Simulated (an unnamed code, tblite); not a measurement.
## A script for Cd2SO (GFN1-xTB)

These are simulated results from tblite 0.8.0, not measurements. The cell was built from a prototype and was relaxed with r2SCAN in plane waves (unnamed code). It may be hypothetical. All runs are without spin polarisation.

The symmetry is P-4m2 (No. 115, tetragonal); a = 3.919 Å, c = 5.288 Å in the conventional setting, 20.30 Å³ an atom. Around O lie 4 Cd at 2.23 Å; around Cd lie 2 O at 2.23 Å and 2 S at 2.51 Å; around S lie 4 Cd at 2.51 Å.

tblite solves periodic systems at the zone centre alone, so the script builds a cluster of 3×3×2 conventional cells (72 atoms), which folds in a coarse mesh of k points.

Input script:

```python
import json
from ase import Atoms
from ase.build import make_supercell
from ase.units import Bohr, GPa, Hartree
from tblite.interface import Calculator

atoms = Atoms(['O', 'Cd', 'S', 'Cd'],
              cell=[[3.91897, 0.0, -0.0], [0.0, 3.91897, 0.0], [-0.0, 0.0, 5.288041]],
              scaled_positions=[[-0.0, -0.0, -0.0], [-0.0, 0.5, 0.796847], [0.5, 0.5, 0.5], [0.5, 0.0, 0.203153]],
              pbc=True)
cluster = make_supercell(atoms, [[3, 0, 0], [0, 3, 0], [0, 0, 2]])
calc = Calculator('GFN1-xTB', cluster.numbers, cluster.positions / Bohr, lattice=cluster.cell[:] / Bohr, periodic=cluster.pbc)
calc.set('temperature', 0.02 / Hartree)
calc.set('max-iter', 150)
res = calc.singlepoint()
levels = res.get('orbital-energies') * Hartree
nv = round(res.get('orbital-occupations').sum() / 2)
cells = len(cluster) // len(atoms)
out = {'energy_per_cell': res.get('energy') * Hartree / cells, 'homo': levels[nv - 1], 'lumo': levels[nv],
       'stress': (-res.get('virial') * Hartree / cluster.get_volume() / GPa).tolist(), 'charges': res.get('charges')[:len(atoms)].tolist(), 'electrons': 2 * nv / cells}
json.dump(out, open('results.json', 'w'))
for key, value in out.items():
    print(key, value)
```

Command: `python run.py`.

The log:

```
------------------------------------------------------------
  cycle        total energy    energy error   density error
------------------------------------------------------------
      1     -153.8533173833  -1.5350886E+02   8.8778217E-01
      2     -86.73841604428   6.7114901E+01   1.0892952E+00
      3     -171.1994365068  -8.4461020E+01   4.4976330E-01
      4     -180.6412235564  -9.4417870E+00   1.1500305E-01
      5     -177.9218232438   2.7194003E+00   3.2370364E-01
      6     -180.5618375689  -2.6400143E+00   1.5843238E-01
      7     -180.8296132363  -2.6777567E-01   1.3362283E-01
      8     -180.8890935768  -5.9480341E-02   1.2623515E-01
      9     -181.0219955483  -1.3290197E-01   1.1110905E-01
     10     -181.4024943725  -3.8049882E-01   3.9874544E-02
     11     -181.4398703682  -3.7375996E-02   2.6396422E-02
     12     -181.3938923143   4.5978054E-02   4.3963149E-02
     13     -181.4444808589  -5.0588545E-02   2.6922751E-02
     14     -181.4680139326  -2.3533074E-02   9.5956786E-03
     15     -181.4701864751  -2.1725424E-03   5.6598556E-03
     16     -181.4707868857  -6.0041059E-04   3.8447883E-03
     17     -181.4705970662   1.8981946E-04   4.3423397E-03
     18     -181.4710746396  -4.7757336E-04   2.4701144E-03
     19     -181.4711277684  -5.3128878E-05   2.2359978E-03
     20     -181.4712106585  -8.2890055E-05   1.7198552E-03
     21     -181.4712715223  -6.0863791E-05   1.1741408E-03
     22     -181.4713158665  -4.4344242E-05   4.8292387E-04
     23     -181.4713210296  -5.1630815E-06   2.7966385E-04
     24     -181.4713231652  -2.1355634E-06   1.5517674E-04
     25     -181.4713239317  -7.6650446E-07   6.5245861E-05
     26     -181.4713240458  -1.1412422E-07   3.7214829E-05
     27     -181.4713240469  -1.0836061E-09   3.5047697E-05
     28     -181.4713240927  -4.5822105E-08   1.0185665E-05
------------------------------------------------------------

energy_per_cell -274.33812512443217
homo -14.67943637508456
lumo -14.679436166111959
stress [[6.727423233620057, -3.5644373498669645e-06, -3.0831480549403957e-06], [-3.5644373497765755e-06, 6.727420179737784, 2.080904198224592e-06], [-3.0831480548539738e-06, 2.08090419820949e-06, 6.069781842925491]]
charges [-0.46174285768671086, 0.2167534853747859, 0.028313290204191547, 0.21678564982434445]
electrons 16.0
```

The cycle table is in hartree for the whole cluster, and the lines after it are in eV (the energy for one cell). The printed stress is in GPa and positive in compression, and the pressure is its mean diagonal.

GFN1-xTB gives no gap at the points read. On the same cell, plane-wave PBE (unnamed code, 6×6×6 k points and the special points) gives no gap at the points read and r2SCAN a gap of 0.37 eV; on shared hosts these took about 12 and 26 core-seconds on the 4-atom cell. Semilocal gaps usually lie below measured ones.

The same script was run on cells scaled at fixed shape and fractional coordinates:

```csv
volume (Å³/atom),energy (meV/atom),"pressure (GPa, positive in compression)",gap (eV)
17.87,171.5,17.14,0.00
19.09,65.7,11.01,0.00
20.30,0.0,6.51,0.00
21.52,-36.1,3.12,0.00
22.74,-49.5,0.52,0.00
```

The minimum lies beyond the largest of these volumes.

xTB was fitted mostly to molecules, and a small cluster samples few k points, so gaps, pressures and kinks along a curve can be far from a solid's.

Spin-orbit coupling is left out.
